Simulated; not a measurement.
This input for BiF3-type ScH₃ was spoiled on purpose:

```yaml
crystal:
  lattice:
    - [0.0, 2.3797777876, 2.3797777876]
    - [2.3797777876, 0.0, 2.3797777876]
    - [2.3797777876, 2.3797777876, 0.0]
  atoms:
    - { symbol: Sc, position: [0.0, 0.0, 0.0] }
    - { symbol: H, position: [0.5, 0.5, 0.5] }
    - { symbol: H, position: [0.25, 0.25, 0.25] }
    - { symbol: H, position: [0.75, 0.75, 0.75] }
basis:
  ecutwfc: 420
  ecutrho_ratio: 4
kpoints:
  mp_grid: { grid: [0, 12, 12] }
hamiltonian:
  xc: pbe
scf:
  occupations: { method: gaussian, width: 0.05 }
  max_iter: 50
output:
  forces: true
  stress: true
```

Launched as:
```sh
dft run input.yaml --threads 2 --pin off --max-ram 2662MiB --backend cpu --events-out ev --progress --plain --runs-dir out
```

Task: What is wrong with it?

Result: A k-mesh with a zero. Against the sound input: kpoints.mp_grid.grid: [12, 12, 12] → [0, 12, 12] (the cap on iterations is only a precaution).

What the program printed:

```
Error: invalid value for `kpoints.mp_grid.grid`: each dimension must be in 1..=255
```

The input was refused before any iteration. It ran for 0.05 s on 2 threads of Arm Neoverse V2, on a shared host, peak memory 0.072 GiB. The run before the change (PBE, 420 eV, 12×12×12 mesh) gave:

| run | P (GPa) | gap on the mesh (eV) | cell moment (μB) | largest force component (eV/Å) |
| --- | --- | --- | --- | --- |
| sound | 0.0 | metal | – | 0.000 |

The start was a prototype's sites filled with these elements, not a measured cell.
